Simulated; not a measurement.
Computed with DFT PBE, scalar-relativistic, plane waves, PAW. Settings: cutoff 420 eV, Γ-centred meshes spaced at most about 0.3 Å⁻¹, and about 0.25 Å⁻¹ or finer for metals (2π included), Gaussian smearing. No spin polarisation.

These are static total energies at zero pressure.

Compare these two cells of SiSn2, each relaxed at this level.

A.

```
Si Sn
1.0
     3.93576    0.00000    0.00000
    -1.96788    3.40847    0.00000
     0.00000    0.00000   11.89709
Si Sn
2 4
Direct
  0.33333 0.66667 0.75000
  0.66667 0.33333 0.25000
  0.33333 0.66667 0.11373
  0.33333 0.66667 0.38627
  0.66667 0.33333 0.61373
  0.66667 0.33333 0.88627
```

B.

```
Si Sn
1.0
     4.42337    0.00000    0.00000
    -2.21169    3.83075    0.00000
     0.00000    0.00000   10.90193
Si Sn
2 4
Direct
  0.66667 0.33333 0.20835
  0.33333 0.66667 0.79165
  0.33333 0.66667 0.55141
  0.00000 0.00000 0.86749
  0.66667 0.33333 0.44859
  0.00000 0.00000 0.13251
```

Task: Which would you expect to be lower, and how large is the difference?

Result: B is lower, by 96 meV/atom. A has the 2H molybdenite type, space group P6_3/mmc (No. 194), 26.6 Å³/atom and no gap on its mesh; B has Si and Sn ordered on diamond sites, space group P-3m1 (No. 164), 30.8 Å³/atom and no gap. Counting Si atoms around Sn (those within 1.25 times the shortest such distance or 1.15 times the sum of covalent radii; a slash parts the counts of unlike sites), A has Sn 3 and B has Sn 1/3. Even the lower one lies +0.14 eV/atom against the reference forms of the elements (uncorrected), so neither is stable at this level. Both come from invented guesses. The lowest form computed isn't among them: it has Si and Sn ordered on diamond sites, space group P-3m1 (No. 164), 30.7 Å³/atom and lies 27 meV/atom below the best shown.

Weakly bound directions are ill-defined at this level, which has no dispersion term (P6_3/mmc), and this can change margins and order among such cells. The zero gap of P-3m1 may come from the functional, which often closes small gaps. Cells relaxed within their symmetry can be saddle points. Some structure types and database cells were kept out of the candidates from the start, so a known form may be missing.
